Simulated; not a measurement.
A relaxed cell of Cs is given with its symmetry left out. The cell was found from a structure generator's guess, not taken from experiment.

Method: DFT PBE, scalar-relativistic, plane waves, PAW. Cutoff 420 eV, Γ-centred mesh, Gaussian smearing, no spin polarisation.

```cif
data_structure
_symmetry_space_group_name_H-M 'P 1'
_symmetry_Int_Tables_number 1
_cell_length_a 5.0390
_cell_length_b 5.0390
_cell_length_c 5.0390
_cell_angle_alpha 90.000
_cell_angle_beta 90.000
_cell_angle_gamma 90.000
_cell_volume 127.95
loop_
_atom_site_label
_atom_site_type_symbol
_atom_site_fract_x
_atom_site_fract_y
_atom_site_fract_z
_atom_site_occupancy
Cs1 Cs 0.50000 0.50000 0.50000 1
```

Energies count from the standard state of Cs at the same level.

Question: Find its symmetry and describe it.

Answer: Pm-3m (No. 221), the simple cubic type. Conventional cell: a = 5.039 Å. Cs has 6 Cs at 5.04 Å.

Question: How far does it lie from the standard state of Cs?

Answer: +0.09 eV/atom. It lies above the standard state, so it could only be metastable.

Question: Is it a metal?

Answer: Yes, bands cross the Fermi level on the 12×12×12 mesh.

The last run used a 12×12×12 mesh for its 1-atom cell and Gaussian smearing of 0.10 eV. The end has P4/mmm (No. 123) at a tolerance of 0.01 Å; the cell shown is made exact in the group found at 0.05 Å. A later test with randomly moved atoms led to a structure 93 meV/atom lower, so this end is a saddle point or a shallow minimum.

Wall-clock times, where recorded: PBE single point, 0.96 s; PBE cell relaxation (2 runs), 7.3 to 29 s each. They ran on one thread of Intel Xeon 6975P-C (Granite Rapids). Launch command: `dft run input.yaml --threads 1 --pin off --max-ram 2048MiB --backend cpu --events-out ev --progress --plain --runs-dir out`. This isn't a like-for-like benchmark. The hosts were shared with other jobs. The program was a development build.
